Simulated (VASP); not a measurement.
Write the native input for VASP 6.6.1 that does the following.

* Task: single point
* Functional: RPBE
* Dispersion: D3(BJ)
* Potentials or basis: VASP PAW PBE potentials, release 64 (C, F)
* Cutoff: 400 eV
* k mesh: 1 × 1 × 1
* Occupations: gaussian, width 0.01 eV
* Spin: no spin polarisation
* Further INCAR settings: ALGO = Fast; EDIFF = 1e-06; ISYM = 0

The structure of CF4 lies in POSCAR:

```
CF4                                     
1.0
   12.5430149288      0.0000000000      0.0000000000
    0.0000000000     13.0430149288      0.0000000000
    0.0000000000      0.0000000000     13.5430149288
  C               F             
     1     4
Selective dynamics
Direct
     0.4999999938000030    0.5038334516000020    0.5000000197999981   F   F   F
     0.4108550884694914    0.4697829927484808    0.4556695969359835   T   T   T
     0.4803397293119593    0.5202988281619083    0.5963033376919246   T   T   T
     0.5775192676855397    0.4332963784765294    0.4906425858729055   T   T   T
     0.5312876543123739    0.5919520174300607    0.4573850559088912   T   T   T
```

The input as run:

INCAR

```
PREC = Accurate ; ENCUT = 400
EDIFF = 1E-6 ; ISMEAR = 0
SIGMA = 0.01 ; LREAL = False
LASPH = True ; NELM = 100
ALGO = Fast ; ISIF = 2
LWAVE = False ; LCHARG = False
GGA = RP ; IVDW = 12
ISYM = 0
```

KPOINTS

```
regular mesh
0
Gamma
  1 1 1
```

Potentials or basis: VASP PAW PBE potentials, release 64 (C, F).

Command:

```sh
$ cat potpaw_PBE.64/C/POTCAR potpaw_PBE.64/F/POTCAR > POTCAR
$ mpirun -np 1 vasp_gam > vasp.out
```

It gave:

```
Largest force                   : 0.329 eV/Å
Gap between the frontier levels : 9.77 eV
Dispersion energy per atom      : -0.055 eV
```

Caveat: the PAW data sets were made with another functional, which shifts forces and pressure a little.

Run time: 76 s on 1 thread of AMD EPYC 9R45 (Zen 5) (shared host), peak memory 1.1 GiB.
